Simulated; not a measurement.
AlB2-type ScB2

Level of theory: DFT, PBE, scalar-relativistic, no spin polarisation; plane waves to 420 eV with PAW datasets, Γ-centred 12×12×10 mesh, 0.05 eV Gaussian smearing; PAW files: the program's generated set soft_2.

```xyz
3
Lattice="3.1437 0.0000 0.0000 -1.5719 2.7225 0.0000 0.0000 0.0000 3.5203" Properties=species:S:1:pos:R:3 pbc="T T T"
Sc    0.0000    0.0000    0.0000
B     0.0000    1.8150    1.7601
B     1.5719    0.9075    1.7601
```

The start was a prototype's sites filled with these elements; the Crystallography Open Database holds the compound in this structure.

The cell has space group P6/mmm (read at 0.01 Å). In it the stress is -0.02, -0.02, 0.02, 0.00, 0.00, 0.00 GPa and the largest force component 0.000 eV/Å. Each change below starts from this cell, without further relaxation. Stress is in GPa, positive in compression, in the order xx, yy, zz, yz, xz, xy; energies are counted from the cell above and are free energies with the smearing's entropy, which match forces and stress in a metal.

Task: One atom was moved along a Cartesian axis, and these forces appeared. Which atom, and about how far?
| atom | Fx (eV/Å) | Fy | Fz |
| --- | --- | --- | --- |
| Sc1 | 0.230 | 0.007 | 0.000 |
| B2 | -0.700 | 0.035 | 0.000 |
| B3 | 0.469 | -0.042 | 0.000 |

Result: Atom 2 (B) is moved by 0.05 Å along x; the energy changes by 18.0 meV per cell.

Task: One atom was moved along a Cartesian axis, and these forces appeared. Which atom, and about how far?
```tsv
atom	Fx (eV/Å)	Fy	Fz
Sc1	0.000	0.000	-1.876
B2	0.000	0.000	0.938
B3	0.000	0.000	0.938
```

Result: Atom 1 (Sc) is moved by 0.20 Å along z; the energy changes by 188.4 meV per cell.

Task: What stress follows from an engineering strain of 3 % in yz, atoms carried along?

Result: 0.02, 0.16, 0.40, -5.56, 0.00, 0.00 GPa; the energy changes by 15.7 meV per cell.
The change of the stress over the strain gives a clamped-atom stiffness of about 185 GPa for this component.
In a harmonic crystal the energy would rise by V(½Cε² − σ₀ε), with σ₀ the stress of the unstrained cell, = 15.7 meV, which matches.

Task: What stress follows from an engineering strain of 1 % in xy, atoms carried along?

Result: 0.00, -0.01, 0.03, 0.00, 0.00, -2.23 GPa; the energy changes by 2.1 meV per cell.
```
atom  Fx (eV/Å)      Fy     Fz
 Sc1      0.000   0.000  0.000
  B2      0.022   0.001  0.000
  B3     -0.022  -0.001  0.000
```
The change of the stress over the strain gives a clamped-atom stiffness of about 223 GPa for this component.
In a harmonic crystal the energy would rise by V(½Cε² − σ₀ε), with σ₀ the stress of the unstrained cell, = 2.1 meV, which matches.

Task: All atoms and the cell are disturbed at random:
```xyz
3
Lattice="3.1580 0.0431 -0.0316 -1.5416 2.6594 0.0016 -0.0354 -0.0183 3.4877" Properties=species:S:1:pos:R:3 pbc="T T T"
Sc    0.0115    0.0175    0.0014
B    -0.0127    1.7961    1.7240
B     1.5823    0.8706    1.7324
```
Give the energy change, the stress and the forces.

Result: 73.1 meV per cell; stress -0.22, 9.00, 5.07, 1.98, 4.00, -6.68 GPa.
```tsv
atom	Fx (eV/Å)	Fy	Fz
Sc1	-0.164	-0.246	-0.052
B2	0.455	-0.617	0.189
B3	-0.291	0.864	-0.137
```

Task: All atoms and the cell are disturbed at random:
```xyz
3
Lattice="3.1875 -0.0080 -0.0123 -1.6007 2.7745 -0.0094 -0.0138 -0.0201 3.4975" Properties=species:S:1:pos:R:3 pbc="T T T"
Sc    0.0655   -0.0796    0.0297
B    -0.0501    1.9660    1.7369
B     1.5576    0.8599    1.7093
```
Give the energy change, the stress and the forces.

Result: 343.4 meV per cell; stress -3.41, -5.07, 4.47, 0.95, 2.40, 0.71 GPa.
```tsv
atom	Fx (eV/Å)	Fy	Fz
Sc1	-1.000	0.928	-0.440
B2	0.598	-2.833	0.044
B3	0.402	1.905	0.396
```

The cell is a metal with an odd number of electrons, and spin polarisation wasn't tried.

The responses describe a stiff boron honeycomb bound firmly to the scandium layers, not a stack of weakly coupled sheets. When one boron atom moves in the plane, the other boron takes up about twice as much of the reaction force as scandium, as expected for directional sp² σ bonds. Yet the clamped shear stiffness between layers, 185 GPa, is not far below the in-plane value of 223 GPa. Graphite, with a similar honeycomb, shears easily between its layers; here electron transfer from scandium and mixing of its d states with boron π states probably provide the interlayer resistance.

The in-plane shear also drives the two boron atoms in opposite directions, because it shares the symmetry of the E2g bond-stretching mode. Letting them relax would therefore lower the 223 GPa, though the small forces suggest only slightly. The yz shear has no such zone-centre partner, so its stiffness needs no internal-relaxation correction. Distortions that vary from cell to cell remain untested, so dynamical stability does not follow.

Time and hardware: 7 timed runs behind this (PBE single point; inputs of 3 atoms) needed 2.4 to 14 s of wall time each (median 11 s), on 2 threads of Arm Neoverse V1. Launch command: `dft run input.yaml --threads 2 --pin off --max-ram 2662MiB --backend cpu --events-out ev --progress --plain --runs-dir out`. The hosts were shared, and the program was a development build.
